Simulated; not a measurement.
These are results of DFT PBE, scalar-relativistic, plane waves, PAW, and for the lanthanide a 4f-in-core norm-conserving potential, not measurements. Settings: cutoff 690 eV, Γ-centred meshes spaced at most about 0.3 Å⁻¹, and about 0.25 Å⁻¹ or finer for metals (2π included), Gaussian smearing. No spin polarisation.

These are static total energies at zero pressure.

Compare these two cells of Li4TmGe, each relaxed at this level.

A.

```yaml
crystal:
  lattice:
    - [2.91918, -2.88197, 0.00000]
    - [2.91918, 2.88197, 0.00000]
    - [-1.95071, 0.00000, 7.24058]
  atoms:
    - { symbol: Li, position: [0.40746, 0.93387, 0.17327] }
    - { symbol: Li, position: [0.06613, 0.59254, 0.82673] }
    - { symbol: Li, position: [0.59254, 0.06613, 0.82673] }
    - { symbol: Li, position: [0.93387, 0.40746, 0.17327] }
    - { symbol: Tm, position: [0.00000, 0.00000, 0.50000] }
    - { symbol: Ge, position: [0.50000, 0.50000, 0.50000] }
```

B.

```yaml
crystal:
  lattice:
    - [5.27223, 0.00000, 0.00000]
    - [-2.63612, 4.56589, 0.00000]
    - [0.00000, 0.00000, 4.55809]
  atoms:
    - { symbol: Li, position: [0.33333, 0.66667, 0.00000] }
    - { symbol: Li, position: [0.68222, 0.84111, 0.50000] }
    - { symbol: Li, position: [0.15889, 0.84111, 0.50000] }
    - { symbol: Li, position: [0.15889, 0.31778, 0.50000] }
    - { symbol: Tm, position: [0.66667, 0.33333, 0.00000] }
    - { symbol: Ge, position: [0.00000, 0.00000, 0.00000] }
```

Problem. Which would you expect to be lower, and how large is the difference?

Solution. They are level within the accuracy (5 meV/atom apart, with B the lower in these runs). A has space group C2/m (No. 12), 20.3 Å³/atom and no gap on its mesh; B has space group P-6m2 (No. 187), 18.3 Å³/atom and no gap. Counting Li or Tm atoms around Ge (for each partner element, those within 1.25 times its shortest distance or 1.15 times the sum of covalent radii, where it is the nearest in units of that sum or under 1.3; a plus sign parts groups by distance over the sum of covalent radii), A has Ge 4+8 and B has Ge 12. Both come from invented guesses. The lowest form computed isn't among them: it has space group Cmmm (No. 65), 19.7 Å³/atom and lies 18 meV/atom below the best shown.

The k mesh leaves some 4 meV/atom of noise in the energy of each metallic cell. Cells relaxed within their symmetry can be saddle points. Some types were kept out of the candidates beforehand, so the set may lack a known form.

The lanthanide is trivalent by construction, without f bands, f moments or other valences.
